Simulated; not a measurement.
Method: DFT PBE, scalar-relativistic, plane waves, PAW. All cells share a 420 eV cutoff and Γ-centred k meshes spaced at most about 0.3 Å⁻¹ (about 0.25 or finer for metals, 2π included). No spin polarisation.

These are static total energies at zero pressure.

Question: Which of these relaxed structures of CaAl₄O is the lowest in energy?
A.

```xyz
12
Lattice="5.9317 0.0000 0.0000 0.0000 3.9768 0.0000 -0.4536 0.0000 9.9959" Properties=species:S:1:pos:R:3 pbc="T T T"
Ca    2.8496    1.9884    4.9163
Ca   -0.1459    1.9884    9.8386
Al   -0.0709    1.9884    3.3012
Al    2.7758    1.9884    8.1914
Al    3.1705    0.0000    0.0320
Al   -0.1939    0.0000    4.9846
Al    1.5375    0.0000    2.5453
Al    4.2493    0.0000    7.2581
Al    4.3113    0.0000    2.5202
Al    1.2564    0.0000    7.3092
O     1.5038    0.0000    0.7435
O    -0.2383    0.0000    8.3348
```

B.

```xyz
6
Lattice="5.6306 0.0000 0.0000 -2.8153 4.8762 0.0000 0.0000 0.0000 3.9869" Properties=species:S:1:pos:R:3 pbc="T T T"
Ca    0.0000    0.0000    0.0000
Al    2.8153    1.6254    0.0000
Al   -1.3285    2.4838    1.9934
Al    1.3285    2.4838    1.9934
Al    0.0000    4.7849    1.9934
O     0.0000    3.2508    0.0000
```

C.

```xyz
6
Lattice="3.9034 0.0000 0.0000 0.0000 3.9034 0.0000 0.0000 0.0000 7.8897" Properties=species:S:1:pos:R:3 pbc="T T T"
Ca    1.9517    1.9517    3.9448
Al    1.9517    0.0000    6.4490
Al    0.0000    1.9517    1.4407
Al    1.9517    0.0000    1.4407
Al    0.0000    1.9517    6.4490
O     0.0000    0.0000    0.0000
```

Answer: A. The next of these, B, lies 0.59 eV/atom higher. Forms: A Pm; B P-6m2; C P4/mmm. Origin: A, invented, then shaken at random and relaxed again; B and C, invented. Shaken at random and relaxed again, B falls into A, 0.59 eV/atom lower, so it is a saddle point or a shallow minimum.

A magnetic state wasn't ruled out in cells without spin, among them Pm, P-6m2, P4/mmm. Cells without such a test can be saddle points. Some types were kept out of the candidates beforehand, so the set may lack a known form.
